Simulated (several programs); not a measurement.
# Many methods on one cell: Al3InN4 (ordering on wurtzite)

Al3InN4, ordered on the wurtzite lattice (P3m1) with 8 atoms a cell, relaxed with r2SCAN in the unnamed code, was computed with several methods. Space group P3m1 (No. 156), trigonal; a = 3.203 Å, c = 10.466 Å in the conventional setting, 11.63 Å³ an atom. Al is surrounded by 4 N at 1.89–1.93 Å; Al is surrounded by 4 N at 1.87–1.94 Å; Al is surrounded by 4 N at 1.89–1.94 Å; In is surrounded by 4 N at 2.07–2.19 Å; N is surrounded by 4 Al at 1.89–1.94 Å; N is surrounded by 1 Al at 1.87 Å and 3 In at 2.07 Å; N is surrounded by 3 Al at 1.93 Å and 1 In at 2.19 Å. The calculation is spin-unpolarised, and the structure need not be a phase that has been made.

```yaml
crystal:
  lattice:
    - [3.20346, 0.00000, 0.00000]
    - [-1.60173, 2.77428, 0.00000]
    - [0.00000, 0.00000, 10.46570]
  atoms:
    - { symbol: Al, position: [0.33333, 0.66667, 0.01458] }
    - { symbol: Al, position: [0.33333, 0.66667, 0.48483] }
    - { symbol: Al, position: [0.66667, 0.33333, 0.24998] }
    - { symbol: In, position: [0.66667, 0.33333, 0.75144] }
    - { symbol: N, position: [0.33333, 0.66667, 0.19491] }
    - { symbol: N, position: [0.33333, 0.66667, 0.66327] }
    - { symbol: N, position: [0.66667, 0.33333, 0.43014] }
    - { symbol: N, position: [0.66667, 0.33333, 0.96085] }
```

Gaps and times are for a single point on this cell; volume and bulk modulus come from each method's own relaxation or energy curve at fixed shape, which is too stiff where a cell has free coordinates or axes. Times are rough, from shared hosts (AMD EPYC 7B13; Arm Neoverse V1), and each method has its own mesh and cell size. A double dagger marks a value from a curve with shape and coordinates held. A star marks a curve whose lowest point is an end point. PM6 (MOPAC), PM7 (MOPAC) treat a cluster of cells at its zone centre, which samples few k points: where these miss a band edge, the gap comes out too large for that reason alone. Gaps from k meshes are read at a limited set of points (mesh, symmetry points, PBE's band edges), so each method's own least gap may be somewhat smaller. xTB and the PM methods were fitted mostly to molecules, and can miss a solid's gap by electronvolts. Minimal bases can be far off for gaps. Times of the plane-wave rungs are withheld (a dash), since they come from other jobs, hosts and meshes; the meshes of hybrids and Hartree-Fock don't converge their gaps to the digits shown. GLLB-SC's gap includes the derivative discontinuity. d marks a direct gap, i an indirect one (no mark: not told apart), a dash a value that wasn't computed or didn't pass its checks.

| method | kind | gap (eV) | own volume (Å³/atom) | bulk modulus (GPa) | atoms computed | processor time |
| --- | --- | --- | --- | --- | --- | --- |
| light PBE (260 eV, its own mesh) | light plane-wave | 1.34 i | – | – | 8 | 3.2 s |
| PM7 (MOPAC) | semi-empirical | 8.22 | 12.88*‡ | – | cluster | – |
| PM6 (MOPAC) | semi-empirical | 8.98 | – | – | cluster | – |
| PBE | semilocal | 1.45 d | 11.91 | 173‡ | 8 | – |
| PBE/SZV (CP2K) | small basis | 1.59 d | 12.65‡ | 153‡ | 8 | – |
| GLLB-SC (GPAW) | model potential | 2.35 | – | – | 8 | – |
| r2SCAN | semilocal | 1.84 d | 11.63 | 191‡ | 8 | – |
| PBE/DZVP (CP2K) | small basis | 1.49 d | 11.96‡ | 170‡ | 8 | – |
| PBE+SOC | semilocal | 1.45 d | – | – | 8 | – |
| PBE0 | hybrid | 3.31 d | – | – | 8 | – |
| HSE06 | hybrid | 2.60 d | – | – | 8 | – |

Against HSE06 (2.60 eV) the nearest gap at the points sampled is that of GLLB-SC (GPAW) (-0.24 eV) and the farthest that of PM6 (MOPAC) (+6.39 eV). HSE06 is only a yardstick of convenience, and nearness to it can be luck.

Volumes against r2SCAN's: PBE +2.4 %.

Runs without a result: GFN1-xTB (tblite) (single point), GFN2-xTB (tblite) (single point).

Only the rows marked +SOC include spin-orbit coupling.
